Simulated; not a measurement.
**Which site? Si in place of C in SiC(111) slab, H on both faces (150 atoms)**

At which site of SiC(111) slab, H on both faces (150 atoms) does Si in place of C cost least, and what about the site decides it?

Calculated with an electronic-structure code; Kohn-Sham DFT, PBEsol, PAW (set soft_2), plane waves.

### 1. The structure

The cell holds 150 atoms: 50 Si, 50 C and 50 H. Cell: a = 15.415 Å, b = 15.415 Å, c = 15.717 Å, α = 90.0°, β = 90.0°, γ = 60.0°. It derives from SiC (zinc-blende). Zinc-blende SiC (a = 4.36 Å), (111) slab of 4 atomic planes, 5 x 5 surface cells, H on the broken bonds of both faces, 10 Å of vacuum; displaced by a Gaussian of 0.02 Å. Regions: slab, 100 atoms (50 Si and 50 C); hydrogen, 50 atoms (50 H). Vacuum lies along c.

Limits known from the start: Sampling is at Γ alone, for a cell whose shortest periodic width is 13 Å.

### 2. Single point at the start

The forces at the start show how far the geometry lies from a minimum of this functional.

input.yaml reads:

```yaml
crystal:
  lattice:
    - [15.41493, 0.0, 0.0]
    - [7.70746, 13.34972, 0.0]
    - [0.0, 0.0, 15.71656]
  atoms:
    - { symbol: Si, position: [0.13199, 0.1322, 0.42729] }
    - { symbol: C, position: [0.20097, 0.0003, 0.38983] }
    - { symbol: Si, position: [0.06336, 0.06719, 0.58581] }
    - { symbol: C, position: [0.13215, 0.13496, 0.54835] }
    - { symbol: Si, position: [0.13585, 0.3332, 0.42778] }
    - { symbol: C, position: [0.20032, 0.19981, 0.38685] }
    - { symbol: Si, position: [0.06828, 0.26428, 0.58902] }
    - { symbol: C, position: [0.13415, 0.33169, 0.54761] }
    - { symbol: Si, position: [0.13305, 0.53436, 0.42828] }
    - { symbol: C, position: [0.1971, 0.40286, 0.38757] }
    - { symbol: Si, position: [0.06698, 0.46773, 0.58839] }
    - { symbol: C, position: [0.13368, 0.53309, 0.54684] }
    - { symbol: Si, position: [0.13369, 0.73269, 0.42806] }
    - { symbol: C, position: [0.19927, 0.59942, 0.38997] }
    - { symbol: Si, position: [0.06596, 0.66629, 0.58896] }
    - { symbol: C, position: [0.13324, 0.73477, 0.54864] }
    - { symbol: Si, position: [0.13306, 0.93398, 0.42772] }
    - { symbol: C, position: [0.20021, 0.8018, 0.38456] }
    - { symbol: Si, position: [0.0674, 0.86517, 0.58561] }
    - { symbol: C, position: [0.13163, 0.93276, 0.54817] }
    - { symbol: Si, position: [0.33402, 0.1325, 0.42631] }
    - { symbol: C, position: [0.40046, 0.99862, 0.38785] }
    - { symbol: Si, position: [0.26585, 0.06658, 0.58912] }
    - { symbol: C, position: [0.33211, 0.13241, 0.54668] }
    - { symbol: Si, position: [0.3329, 0.33339, 0.42764] }
    - { symbol: C, position: [0.39953, 0.19827, 0.38845] }
    - { symbol: Si, position: [0.26875, 0.26786, 0.58867] }
    - { symbol: C, position: [0.3363, 0.3326, 0.54897] }
    - { symbol: Si, position: [0.33618, 0.5311, 0.42663] }
    - { symbol: C, position: [0.39827, 0.39956, 0.3878] }
    - { symbol: Si, position: [0.26799, 0.4652, 0.58748] }
    - { symbol: C, position: [0.33381, 0.53084, 0.54708] }
    [... 112 atom lines left out ...]
    - { symbol: H, position: [0.99711, 0.40352, 0.31987] }
    - { symbol: H, position: [0.86674, 0.46376, 0.6834] }
    - { symbol: H, position: [0.00179, 0.59834, 0.32001] }
    - { symbol: H, position: [0.86633, 0.66731, 0.68038] }
    - { symbol: H, position: [0.00109, 0.80044, 0.31925] }
    - { symbol: H, position: [0.86633, 0.86436, 0.68444] }
kpoints:
  mp_grid: { grid: [1, 1, 1] }
hamiltonian:
  xc: pbesol
scf:
  occupations: { method: gaussian, width: 0.05 }
output:
  forces: true
```

Run with:

```
> dft run input.yaml --threads 8 --pin off --max-ram 15872MiB --backend cpu --events-out ev --progress --plain --runs-dir out
```

Numbers of over 12 decimals in the logs are rounded to 6 here.

What it wrote:

```text
[...]
Pseudopotentials: kind: paw
Pseudopotential: Si, paw, valence charge 4, recommended cutoff 420 eV (normal), Si.paw
Pseudopotential: C, paw, valence charge 4, recommended cutoff 420 eV (normal), C.paw
Pseudopotential: H, paw, valence charge 1, recommended cutoff 420 eV (normal), H.paw
[... 3 lines on functional and potentials left out ...]
Crystal: 150 atoms, lattice volume = 3234.232 Å³
Basis set: ecut = 420 eV, 63161 PW (Γ), exchange–correlation on 216×216×216 points (8 copies of the dense FFT grid, shifted against one another)
Bands: 375, of which v1, the nominal top of the filled ones, is band 225 counted from 1 (224 counted from 0)
Symmetry: 1 space group operations
Space group: P1 (ITA 1), of the structure as read, at distance tolerance 1.5e-4 Å
k-points: 1
[... 9 lines on functional and potentials left out ...]
Initial density: superposition of atomic densities (neutral atoms: chi_scale 0, normalization atom), corrected by the library's trained network
Initial wavefunctions: pseudopotential atomic-orbital guess
[...]
SCF iter   1: F=—  HF=-44213.120045 eV  |F-HF|=—  |Δ(HF+E_count)|=         —  Δρ=4.84e-3  dr2=1.21e0  ethr=1.77e-3  ⟨swp⟩=8.0  Hψ=2153  notcnv=0  defer=57
preconditioner: auto → Resta (q_TF=auto, 1.964 Å⁻¹)  ε∞=2.4  [insulator: Δε(μ)=2.643 eV  Ē_g=11.710 eV  σ=0.050 eV  W_gap=1.00  n_scr=404 (ndim 8)  ℏωp=13.9 eV  f_vac=0.512  D(μ)=0.00/eV (n_scr^D=0)  ε∞_Penn≈2.4  vacuum switching on, ρ_ref=9.9e-3 e/Å³]
SCF iter   2: F=—  HF=-44212.880663 eV  |F-HF|=—  |Δ(HF+E_count)|=   2.39e-1  Δρ=1.44e-3  dr2=6.24e-2  ethr=2.69e-4  ⟨swp⟩=2.0  Hψ=612  notcnv=0  defer=144
SCF iter   3: F=—  HF=-44212.888211 eV  |F-HF|=—  |Δ(HF+E_count)|=   7.55e-3  Δρ=6.48e-4  dr2=1.43e-2  ethr=1.39e-5  ⟨swp⟩=2.0  Hψ=433  notcnv=0  defer=29
automatic band count: iteration 3 solves 260 bands in place of 375: the levels show a gap, and the empty bands left out lie too high to hold charge; the band table lists the bands solved (type scf.n_extra_bands for more)
SCF iter   4: F=—  HF=-44212.892128 eV  |F-HF|=—  |Δ(HF+E_count)|=   3.92e-3  Δρ=1.28e-4  dr2=7.39e-4  ethr=3.17e-6  ⟨swp⟩=2.0  Hψ=391  notcnv=0  defer=29
SCF iter   5: F=—  HF=-44212.892342 eV  |F-HF|=—  |Δ(HF+E_count)|=   2.14e-4  Δρ=4.31e-5  dr2=8.19e-5  ethr=1.64e-7  ⟨swp⟩=2.0  Hψ=456  notcnv=0  defer=29
SCF iter   6: F=—  HF=-44212.893068 eV  |F-HF|=—  |Δ(HF+E_count)|=   7.26e-4  Δρ=1.31e-5  dr2=6.44e-6  ethr=1.82e-8  ⟨swp⟩=2.0  Hψ=449  notcnv=0  defer=29
SCF iter   7: F=—  HF=-44212.893077 eV  |F-HF|=—  |Δ(HF+E_count)|=   8.70e-6  Δρ=3.59e-6  dr2=5.32e-7  ethr=1.43e-9  ⟨swp⟩=2.0  Hψ=456  notcnv=0  defer=29
SCF iter   8: F=-44212.893077 eV  HF=-44212.893077 eV  |F-HF|=1.02e-8  |Δ(HF+E_count)|=   2.20e-7  Δρ=1.05e-6  dr2=4.48e-8  ethr=2.22e-11  ⟨swp⟩=5.0  Hψ=1071  notcnv=0
SCF 1 converged in 8 iterations: F = -44212.893077 eV  dr2 = 4.48e-8
[...]
SCF converged after 8 iterations
Free energy (F): -44212.893077 eV
Harris-Foulkes:  -44212.893077 eV  (|F-HF|=1.02e-8)
Internal energy: -44212.893077 eV  (E = F + TS)
E sigma→0 (E₀):  -44212.893077 eV
Fermi energy:    1.300472 eV
--- Per-component energies (eV) ---
[...]
Σ components = -44212.893077   (vs F -44212.893077, Δ=0.00e0)
--- Forces (eV/Å), atoms counted from 1 ---
  atom   1  Si     1.25605827     0.58415132    -0.15681789
  atom   2  C     -0.31362804    -0.17235226     0.00290029
  atom   3  Si     1.01362494    -0.15235316     0.75517613
  atom   4  C     -0.25659098    -1.06995312    -0.00452668
[...]
atom 150  H      0.11916635     0.09534719    -0.14774990
  max |Σ_I F_I| component: 4.29e-4 eV/Å
```

It took 11 s on 8 threads of Arm Neoverse V2, shared host; peak memory 3.7 GiB; 78 s of CPU time.

In the SCF lines HF is the Harris–Foulkes energy and dr2 the Hartree energy of the density residual, in eV; the loop may stop once dr2 is under the threshold and the program's other checks hold. Hψ counts applications of the Hamiltonian.

The r.m.s. force at the start is 0.75 eV/Å.

### 3. Relaxation

With the cell held, the atoms are moved downhill towards a nearby minimum.

input.yaml reads:

```yaml
crystal:
  lattice:
    - [15.41493, 0.0, 0.0]
    - [7.70746, 13.34972, 0.0]
    - [0.0, 0.0, 15.71656]
  atoms:
    [... the 150 atom lines of step 2 ...]
kpoints:
  mp_grid: { grid: [1, 1, 1] }
hamiltonian:
  xc: pbesol
scf:
  occupations: { method: gaussian, width: 0.05 }
output:
  forces: true
relax:
  f_tol: 0.05
  max_steps: 120
```

What it wrote:

```text
[...]
Crystal: 150 atoms, lattice volume = 3234.232 Å³
Basis set: ecut = 420 eV, 63161 PW (Γ), exchange–correlation on 216×216×216 points (8 copies of the dense FFT grid, shifted against one another)
Bands: 375, of which v1, the nominal top of the filled ones, is band 225 counted from 1 (224 counted from 0)
Symmetry: 1 space group operations
[...]
k-points: 1
[...]
SCF iter   1: F=—  HF=-44213.120047 eV  |F-HF|=—  |Δ(HF+E_count)|=         —  Δρ=4.84e-3  dr2=1.21e0  ethr=1.77e-3  ⟨swp⟩=8.0  Hψ=2153  notcnv=0  defer=57
[...]
SCF iter   5: F=—  HF=-44212.893015 eV  |F-HF|=—  |Δ(HF+E_count)|=   1.90e-4  Δρ=4.34e-5  dr2=9.28e-5  ethr=1.82e-7  ⟨swp⟩=2.0  Hψ=456  notcnv=0  defer=144
SCF iter   6: F=-44212.893073 eV  HF=-44212.893067 eV  |F-HF|=5.86e-6  |Δ(HF+E_count)|=   5.24e-5  Δρ=1.34e-5  dr2=8.72e-6  ethr=1.39e-8  ⟨swp⟩=4.0  Hψ=1047  notcnv=0
SCF 1 converged in 6 iterations: F = -44212.893073 eV  dr2 = 8.72e-6
[...]
relax step   1: F+E_penalty+E_count = -44212.89307329 eV  Δ(F+E_penalty+E_count) = +0.000e0 eV  max|allowed force component| = 4.126e0 eV/Å  Δτ_max = 0.0000 Å  (6 SCF iters, dr2 threshold 6.25e-5 eV, accepted)
[...]
relax step   2: F+E_penalty+E_count = -44215.13311449 eV  Δ(F+E_penalty+E_count) = -2.240e0 eV  max|allowed force component| = 1.217e0 eV/Å  Δτ_max = 0.0712 Å  (5 SCF iters, dr2 threshold 1.00e-4 eV, accepted)
[...]
relax step   3: F+E_penalty+E_count = -44215.59423258 eV  Δ(F+E_penalty+E_count) = -4.611e-1 eV  max|allowed force component| = 2.425e-2 eV/Å  Δτ_max = 0.0441 Å  (5 SCF iters, dr2 threshold 9.25e-5 eV, accepted)
[...]
relax step   4: F+E_penalty+E_count = -44215.59423943 eV  Δ(F+E_penalty+E_count) = -6.842e-6 eV  max|allowed force component| = 2.405e-2 eV/Å  Δτ_max = 0.0000 Å  (4 SCF iters, accepted)
SCF converged after 4 iterations
Free energy (F): -44215.594239 eV
[...]
Internal energy: -44215.594239 eV  (E = F + TS)
E sigma→0 (E₀):  -44215.594239 eV
Fermi energy:    1.209946 eV
[...]
Σ components = -44215.594239   (vs F -44215.594239, Δ=0.00e0)
--- Forces (eV/Å), atoms counted from 1 ---
  atom   1  Si    -0.00203367     0.00667973     0.01805114
  atom   2  C     -0.00088288    -0.00190674    -0.01672691
  atom   3  Si     0.00776910    -0.00333521     0.00524486
  atom   4  C     -0.00380306    -0.01416170    -0.01872686
[...]
atom 150  H      0.00279135    -0.00089420    -0.00228114
  max |Σ_I F_I| component: 1.70e-4 eV/Å
--- Relaxed structure (4 steps of the walk, 4 accepted, 0 SCFs on fresh bases) ---
  F+E_penalty+E_count = -44215.59423943 eV   max|allowed force component| = 2.405e-2 eV/Å
  atoms:
    - { symbol: Si, position: [0.133454, 0.133353, 0.426965] }
    - { symbol: C, position: [0.200117, 2.1090780321260305e-5, 0.389498] }
    - { symbol: Si, position: [0.066837, 0.066660, 0.586251] }
    - { symbol: C, position: [0.133448, 0.133407, 0.547200] }
[...]
- { symbol: H, position: [0.866508, 0.866863, 0.682059] }
```

Elapsed: 34 s, on 8 threads; peak memory 3.7 GiB.

The relaxation converged after 4 steps, 2.70 eV below its start, with a largest force component of 0.024 eV/Å.

[end of part 1 of 3]

[Logs are printed without paths, hosts, clocks, repeated set-up lines and the standing remarks that a program may print on its own settings, such as how far it seeks lower states.]

[Hosts, paths, dates, database ids (printed as entryN), source tags and the programs' standing remarks are cut or masked in the printed files.]
